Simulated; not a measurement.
# Structure relaxation of Sb₃Pb

These are results of DFT PBE, scalar-relativistic, plane waves, PAW, not measurements. Cutoff 420 eV, Γ-centred k mesh, Gaussian smearing, no spin polarisation in the final step.

Sb₃Pb was placed on the anti-BiF3 (D0_3) structure type (Fm-3m, No. 225), with Pb in place of Bi, Sb in place of F, at a guessed volume.

```
Sb Pb
1.0
     0.00000    3.95892    3.95892
     3.95892    0.00000    3.95892
     3.95892    3.95892    0.00000
Sb Pb
3 1
Direct
  0.50000 0.50000 0.50000
  0.25000 0.25000 0.25000
  0.75000 0.75000 0.75000
  0.00000 0.00000 0.00000
```

Steps on the 10×10×10 mesh (4 atoms). 4 of 5 steps are shown, and the free energy counts from the last. Trial steps that were taken back and renewals of the plane-wave basis can be among the rows.

```tsv
step	ΔF (meV/atom)	V (Å³/atom)	P (GPa)
1	29.6	31.02	-3.50
2	-0.1	28.26	0.50
3	-0.5	28.57	-0.09
5	0.0	28.53	0.00
```

A final relaxation ran on a 10×10×10 mesh. The relaxed crystal, Fm-3m (No. 225):

```cif
data_structure
_symmetry_space_group_name_H-M 'Fm-3m'
_symmetry_Int_Tables_number 225
_cell_length_a 7.6994
_cell_length_b 7.6994
_cell_length_c 7.6994
_cell_angle_alpha 90.000
_cell_angle_beta 90.000
_cell_angle_gamma 90.000
_cell_volume 456.43
loop_
_atom_site_label
_atom_site_type_symbol
_atom_site_symmetry_multiplicity
_atom_site_Wyckoff_symbol
_atom_site_fract_x
_atom_site_fract_y
_atom_site_fract_z
_atom_site_occupancy
Sb1 Sb 4 b 0.50000 0.00000 0.00000 1
Sb2 Sb 8 c 0.25000 0.75000 0.75000 1
Pb1 Pb 4 a 0.00000 0.00000 0.00000 1
```

```yaml
Volume_per_atom: 28.53 Å³
Density: 8.33 g/cm³
Energy_over_the_elements: 0.19 eV/atom
Gap_on_the_10×10×10_mesh: 0 eV (a metal)
```

The zero of energy is the elements' standard structures at the same level; no fitted shifts are applied.

The final run used a 10×10×10 mesh on its 4-atom cell and 0.10 eV smearing. The k mesh leaves about 4 meV/atom of noise in metals. Spin–orbit coupling is left out.

Symmetry constrained the relaxation, so the result can be a saddle point.

Cost: 3 runs of about 1.6 core-minutes in all, on Arm Neoverse V1 (shared hosts).